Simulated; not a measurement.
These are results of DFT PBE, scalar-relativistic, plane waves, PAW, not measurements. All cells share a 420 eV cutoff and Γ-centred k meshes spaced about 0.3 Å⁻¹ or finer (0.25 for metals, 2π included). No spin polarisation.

These are static total energies at zero pressure.

Two relaxed structures of Ga2SnO:

A.

```xyz
4
Lattice="3.0864 0.0000 0.0000 0.0000 3.0864 0.0000 0.0000 0.0000 8.2123" Properties=species:S:1:pos:R:3 pbc="T T T"
Ga    1.5432    0.0000    5.4851
Ga    0.0000    1.5432    2.7272
Sn    0.0000    0.0000    0.0000
O     1.5432    1.5432    4.1062
```

B.

```xyz
8
Lattice="-3.6900 3.6900 2.9062 3.6900 -3.6900 2.9062 3.6900 3.6900 -2.9062" Properties=species:S:1:pos:R:3 pbc="T T T"
Ga   -1.0597    2.6303    2.9062
Ga    4.7497    1.0597    0.0000
Ga    2.6303    1.0597    2.9062
Ga    1.0597    2.6303    0.0000
Sn    0.0000    0.0000    2.9062
Sn    0.0000    0.0000    0.0000
O     0.0000    3.6900    1.4531
O     3.6900    0.0000    1.4531
```

Task: Which form is favoured at zero pressure, and by what margin per atom?

Result: B is lower, by 90 meV/atom. A has space group P-4m2 (No. 115), 19.6 Å³/atom and no gap on its mesh; B has space group I4/mcm (No. 140), 19.8 Å³/atom and no gap. Counting Ga or Sn atoms around O (for each partner element, those within 1.25 times its shortest distance or 1.15 times the sum of covalent radii, where it is the nearest in units of that sum or under 1.3), A and B both have O 4. Both come from trial cells of a structure search.

With atoms moved at random, B came back. A had no clear such test and can be a saddle point.

Wall time of the runs, where recorded: PBE cell relaxation (2 runs, 4 to 8 atoms), 2.3 to 4.7 min each on one thread; PBE phonon run, 26 min on 3 threads. They ran on Intel Xeon 6975P-C (Granite Rapids). Launch command of the longest: `dft run input.yaml --threads 3 --pin off --max-ram 7680MiB --backend cpu --events-out ev --progress --plain --runs-dir out`. This isn't a like-for-like benchmark. The hosts were shared, so the times are rough. The program was a development build.
